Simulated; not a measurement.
# Relaxation of LaAg

Aim: in LaAg, a known structure type filled with other elements, at an estimated volume, relax cell and atoms, then read levels, charges and fields where it ends.

All numbers below are computed with an electronic-structure code (DFT, r2SCAN, no spin polarisation, plane waves, PAW).

## Step 1: Geometry

Cell: a = 3.755 Å, b = 3.815 Å, c = 3.882 Å, α = 90.57°, β = 90.01°, γ = 91.21°. Nearest neighbours (Å): Ag1: 8 La at 3.26 to 3.38; La2: 8 Ag at 3.26 to 3.38.

The coordinates stand in the input below.

The first density is read from a saved solution for the starting cell.

## Step 2: Relaxing

The input, input.yaml:

```yaml
crystal:
  lattice:
    - [3.7543294, -0.04012582, -0.0004339]
    - [-0.04012582, 3.81507371, -0.01905747]
    - [-0.0004339, -0.01905747, 3.88224266]
  atoms:
    - { symbol: Ag, position: [0.994892, 0.006127, 0.992883] }
    - { symbol: La, position: [0.49799, 0.494112, 0.495946] }
kpoints:
  mp_grid: { grid: [5, 5, 5], shift: [0.0, 0.5, 0.0] }
magnetization:
  spin_polarized: false
scf:
  occupations: { method: fermi_dirac }
  lower_state_search: "off"
hamiltonian:
  pseudopotentials: { kind: paw }
  xc: r2scan
basis:
  ecutwfc: 500
  fft_grid_basis: typed
relax:
  max_steps: 60
  cell: { p_target: 0.0 }
output:
  forces: true
  stress: true
  eigenvalues: true
  bader: true
  populations: true
  elf: true
  write_potential: true
  volumetric_format: npy
  dos:
    e_range: [-12, 8]
    de: 0.05
    projected: { site_lists: { Ag: [Ag], La: [La] } }
  write_density: true
checkpoint:
  read: saved_state
```

Run with:

```console
> dft run input.yaml --threads 2 --pin off --max-ram 2560MiB --backend cpu --events-out ev --progress --plain --runs-dir out
```

Log:

```text
Warning: RAYON_NUM_THREADS=2 ignored (pool sized by the plan → 2); use --threads N
La: projections on atomic orbitals take those of the free atom [Kr 4d10] 4f0 5s2 5p6 5d1 6s2, of charge +0.00 (hamiltonian.pseudopotentials.projection_atoms); the dataset's partial waves leave at most 1.9e-5 of an orbital's norm unspanned inside its sphere
Engine: dft, aarch64-unknown-linux-gnu
Pseudopotentials: kind: paw
Pseudopotential: Ag, paw, valence charge 19, recommended cutoff 500 eV (meta_gga), Ag.paw
Pseudopotential: La, paw, valence charge 11, recommended cutoff 500 eV (meta_gga), La.paw
Functional definition: r2SCAN
  parameter k0 = 0.174
  parameter k1 = 0.065
  parameter a1 = 4.9479
  exchange = r2scan_x(k0 = k0, k1 = k1, a1 = a1)
  correlation = r2scan_c
Crystal: 2 atoms, lattice volume = 55.598 Å³
Basis set: ecut = 500 eV, 1387 PW (Γ), exchange–correlation on 120×120×120 points (64 copies of the dense FFT grid, shifted against one another)
Bands: 19, of which v1, the nominal top of the filled ones, is band 15 counted from 1 (14 counted from 0)
Symmetry: 1 space group operations
Space group: P1 (ITA 1), of the structure as read, at distance tolerance 3.8e-5 Å
k-points: 63 of 125 (time reversal used)
Non-local potential: Ag, projectors of the file, l = 0: 3, l = 1: 2, l = 2: 2, l = 3: 1
Non-local potential: La, projectors of the file, l = 0: 3, l = 1: 2, l = 2: 2, l = 3: 3
PAW form: soft (Blöchl's): semilocal exchange-correlation on the pseudo side does not see the compensation charge
PAW frozen core: Ag, regenerated for the run's functional (the file was generated under x = pbe(κ = 0.804, μ = 0.2195149727645171), c = pbe(β = 0.06672455060314922))
PAW frozen core: La, regenerated for the run's functional (the file was generated under x = pbe(κ = 0.804, μ = 0.2195149727645171), c = pbe(β = 0.06672455060314922))
PAW one-centre angular grid: Ag, 590 points (default); XC on 160 Gauss nodes
PAW one-centre angular grid: La, 974 points (default); XC on 160 Gauss nodes
Initial density: read from a saved state, or passed on in memory by an earlier SCF of this step, an earlier step, the calling program or the single point that the run made first
Initial wavefunctions: pseudopotential atomic-orbital guess
Functional: x = r2scan, c = r2scan; τ floored in thin density (d = 2e-4 eV/Å³)
iter 1 solved again at ethr=7.87e-7 eV; its pass at ethr=3.10e-3 eV (dr2=2.36e-4 eV) is discarded
SCF iter   1: F=-13869.159074 eV  HF=-13869.156837 eV  |F-HF|=2.24e-3  |Δ(HF+E_count)|=         —  Δρ=5.64e-4  dr2=2.39e-4  dr2_τ=2.66e-4  ethr=7.87e-7  ⟨swp⟩=3.0  Hψ=7904  notcnv=0
preconditioner: auto → Kerker (q_TF=auto, 2.462 Å⁻¹)  [metal: Δε(μ)=0.021 eV  Ē_g=9.462 eV  σ=0.100 eV  W_gap=0.05  n_scr=18 (ndim 8)  ℏωp=22.3 eV  f_vac=0.000  D(μ)=2.02/eV (n_scr^D=18)]
SCF iter   2: F=-13869.159234 eV  HF=-13869.159193 eV  |F-HF|=4.08e-5  |Δ(HF+E_count)|=   2.36e-3  Δρ=3.24e-4  dr2=8.14e-5  dr2_τ=8.68e-6  ethr=7.87e-7  ⟨swp⟩=2.0  Hψ=2214  notcnv=0
SCF iter   3: F=-13869.159252 eV  HF=-13869.159254 eV  |F-HF|=1.52e-6  |Δ(HF+E_count)|=   6.06e-5  Δρ=1.16e-4  dr2=1.51e-5  dr2_τ=4.20e-7  ethr=2.71e-7  ⟨swp⟩=2.0  Hψ=1849  notcnv=0
SCF iter   4: F=-13869.159257 eV  HF=-13869.159254 eV  |F-HF|=2.46e-6  |Δ(HF+E_count)|=   2.44e-7  Δρ=5.59e-5  dr2=2.18e-6  dr2_τ=2.43e-7  ethr=5.04e-8  ⟨swp⟩=2.1  Hψ=1787  notcnv=0
SCF iter   5: F=-13869.159257 eV  HF=-13869.159257 eV  |F-HF|=1.96e-7  |Δ(HF+E_count)|=   2.85e-6  Δρ=1.90e-5  dr2=1.25e-7  dr2_τ=1.87e-8  ethr=7.28e-9  ⟨swp⟩=2.0  Hψ=1901  notcnv=0
SCF iter   6: F=-13869.159257 eV  HF=-13869.159257 eV  |F-HF|=1.20e-8  |Δ(HF+E_count)|=   2.22e-7  Δρ=6.57e-6  dr2=5.28e-8  dr2_τ=6.89e-10  ethr=3.33e-10  ⟨swp⟩=9.2  Hψ=8916  notcnv=0
SCF 1 converged in 6 iterations: F = -13869.159257 eV  dr2 = 5.28e-8
relax step   1: F+E_penalty+E_count = -13869.15925732 eV  Δ(F+E_penalty+E_count) = +0.000e0 eV  max|allowed force component| = 9.517e-2 eV/Å  Δτ_max = 0.0000 Å  P = -0.052 GPa  Ω = 55.598 Å³  (6 SCF iters, dr2 threshold 1.00e-7 eV, accepted)
Crystal: 2 atoms, lattice volume = 55.504 Å³
Basis set: ecut = 500 eV, 1371 PW (Γ), exchange–correlation on 120×120×120 points (64 copies of the dense FFT grid, shifted against one another)
Initial density: handed on by an earlier stage of this run
Initial wavefunctions: those handed on with the density
iter 1 solved again at ethr=1.16e-5 eV; its pass at ethr=3.10e-3 eV (dr2=3.49e-3 eV) is discarded
SCF iter   1: F=-13869.162228 eV  HF=-13869.107685 eV  |F-HF|=5.45e-2  |Δ(HF+E_count)|=         —  Δρ=2.46e-3  dr2=3.49e-3  dr2_τ=7.44e-2  ethr=1.16e-5  ⟨swp⟩=1.6  Hψ=9765  notcnv=0
preconditioner: auto → Kerker (q_TF=auto, 2.462 Å⁻¹)  [metal: Δε(μ)=0.015 eV  Ē_g=9.425 eV  σ=0.100 eV  W_gap=0.04  n_scr=18 (ndim 8)  ℏωp=22.3 eV  f_vac=0.000  D(μ)=1.96/eV (n_scr^D=18)]
SCF iter   2: F=-13869.165813 eV  HF=-13869.166084 eV  |F-HF|=2.71e-4  |Δ(HF+E_count)|=   5.84e-2  Δρ=1.27e-3  dr2=9.08e-4  dr2_τ=4.42e-5  ethr=1.16e-5  ⟨swp⟩=2.0  Hψ=2429  notcnv=0
SCF iter   3: F=-13869.166007 eV  HF=-13869.166054 eV  |F-HF|=4.73e-5  |Δ(HF+E_count)|=   2.96e-5  Δρ=7.03e-4  dr2=3.02e-4  dr2_τ=1.92e-5  ethr=3.03e-6  ⟨swp⟩=2.1  Hψ=1735  notcnv=0
SCF iter   4: F=-13869.166057 eV  HF=-13869.166065 eV  |F-HF|=8.18e-6  |Δ(HF+E_count)|=   1.07e-5  Δρ=1.50e-4  dr2=2.69e-5  dr2_τ=8.04e-7  ethr=1.01e-6  ⟨swp⟩=2.0  Hψ=1909  notcnv=0
SCF iter   5: F=-13869.166056 eV  HF=-13869.166061 eV  |F-HF|=5.02e-6  |Δ(HF+E_count)|=   3.68e-6  Δρ=1.24e-4  dr2=1.02e-5  dr2_τ=4.54e-7  ethr=8.95e-8  ⟨swp⟩=2.0  Hψ=1798  notcnv=0
SCF iter   6: F=-13869.166059 eV  HF=-13869.166060 eV  |F-HF|=1.06e-6  |Δ(HF+E_count)|=   8.47e-7  Δρ=6.96e-5  dr2=3.24e-6  dr2_τ=4.11e-8  ethr=3.39e-8  ⟨swp⟩=2.1  Hψ=1595  notcnv=0
SCF iter   7: F=-13869.166060 eV  HF=-13869.166060 eV  |F-HF|=2.03e-7  |Δ(HF+E_count)|=   2.08e-7  Δρ=2.48e-5  dr2=5.45e-7  dr2_τ=7.00e-9  ethr=1.08e-8  ⟨swp⟩=2.7  Hψ=1836  notcnv=0
SCF iter   8: F=-13869.166060 eV  HF=-13869.166060 eV  |F-HF|=7.12e-8  |Δ(HF+E_count)|=   3.38e-8  Δρ=1.45e-5  dr2=1.87e-7  dr2_τ=1.44e-9  ethr=6.67e-10  ⟨swp⟩=9.7  Hψ=9256  notcnv=0
SCF 2 converged in 8 iterations: F = -13869.166060 eV  dr2 = 1.87e-7
relax step   2: F+E_penalty+E_count = -13869.16606002 eV  Δ(F+E_penalty+E_count) = -6.803e-3 eV  max|allowed force component| = 7.256e-3 eV/Å  Δτ_max = 0.0222 Å  P = +0.027 GPa  Ω = 55.504 Å³  energy of the carried Pulay correction = +2.525e-5 eV  (8 SCF iters, dr2 threshold 2.00e-7 eV, accepted)
Crystal: 2 atoms, lattice volume = 55.537 Å³
Basis set: ecut = 500 eV, 1383 PW (Γ), exchange–correlation on 120×120×120 points (64 copies of the dense FFT grid, shifted against one another)
iter 1 solved again at ethr=7.95e-6 eV; its pass at ethr=3.10e-3 eV (dr2=2.39e-3 eV) is discarded
SCF iter   1: F=-13869.166610 eV  HF=-13869.148259 eV  |F-HF|=1.84e-2  |Δ(HF+E_count)|=         —  Δρ=1.59e-3  dr2=2.41e-3  dr2_τ=1.60e-2  ethr=7.95e-6  ⟨swp⟩=1.8  Hψ=9823  notcnv=0
preconditioner: auto → Kerker (q_TF=auto, 2.462 Å⁻¹)  [metal: Δε(μ)=0.093 eV  Ē_g=9.423 eV  σ=0.100 eV  W_gap=0.23  n_scr=18 (ndim 8)  ℏωp=22.3 eV  f_vac=0.000  D(μ)=1.92/eV (n_scr^D=18)]
SCF iter   2: F=-13869.168140 eV  HF=-13869.168405 eV  |F-HF|=2.65e-4  |Δ(HF+E_count)|=   2.01e-2  Δρ=8.83e-4  dr2=7.60e-4  dr2_τ=1.41e-5  ethr=7.95e-6  ⟨swp⟩=2.0  Hψ=2424  notcnv=0
SCF iter   3: F=-13869.168288 eV  HF=-13869.168343 eV  |F-HF|=5.50e-5  |Δ(HF+E_count)|=   6.23e-5  Δρ=3.44e-4  dr2=1.55e-4  dr2_τ=6.16e-6  ethr=2.53e-6  ⟨swp⟩=2.0  Hψ=1564  notcnv=0
SCF iter   4: F=-13869.168331 eV  HF=-13869.168333 eV  |F-HF|=2.00e-6  |Δ(HF+E_count)|=   9.67e-6  Δρ=1.54e-4  dr2=1.64e-5  dr2_τ=4.25e-7  ethr=5.16e-7  ⟨swp⟩=2.8  Hψ=1925  notcnv=0
SCF iter   5: F=-13869.168333 eV  HF=-13869.168334 eV  |F-HF|=6.17e-7  |Δ(HF+E_count)|=   5.33e-7  Δρ=1.01e-4  dr2=6.63e-6  dr2_τ=2.05e-7  ethr=5.47e-8  ⟨swp⟩=2.2  Hψ=1595  notcnv=0
SCF iter   6: F=-13869.168334 eV  HF=-13869.168334 eV  |F-HF|=2.08e-7  |Δ(HF+E_count)|=   5.67e-7  Δρ=4.39e-5  dr2=1.30e-6  dr2_τ=2.35e-8  ethr=2.21e-8  ⟨swp⟩=2.7  Hψ=1695  notcnv=0
SCF iter   7: F=-13869.168335 eV  HF=-13869.168335 eV  |F-HF|=2.49e-8  |Δ(HF+E_count)|=   3.53e-7  Δρ=1.69e-5  dr2=2.05e-7  dr2_τ=3.41e-9  ethr=4.33e-9  ⟨swp⟩=3.0  Hψ=1937  notcnv=0
SCF iter   8: F=-13869.168335 eV  HF=-13869.168335 eV  |F-HF|=5.35e-9  |Δ(HF+E_count)|=   4.67e-8  Δρ=9.13e-6  dr2=5.85e-8  dr2_τ=6.41e-10  ethr=6.67e-10  ⟨swp⟩=9.4  Hψ=9179  notcnv=0
SCF 3 converged in 8 iterations: F = -13869.168335 eV  dr2 = 5.85e-8
relax step   3: F+E_penalty+E_count = -13869.16833465 eV  Δ(F+E_penalty+E_count) = -2.275e-3 eV  max|allowed force component| = 1.059e-2 eV/Å  Δτ_max = 0.0059 Å  P = +0.003 GPa  Ω = 55.537 Å³  energy of the carried Pulay correction = +1.635e-5 eV  (8 SCF iters, dr2 threshold 2.00e-7 eV, accepted)
Crystal: 2 atoms, lattice volume = 55.576 Å³
```

(Part 1 of 2 ends here.)

Run time: the run behind this (2 atoms in its input) took 62 s (wall time) on 2 threads of Arm Neoverse V2, with a peak memory of 0.52 GiB. The host was shared with other jobs. The program was a development build.
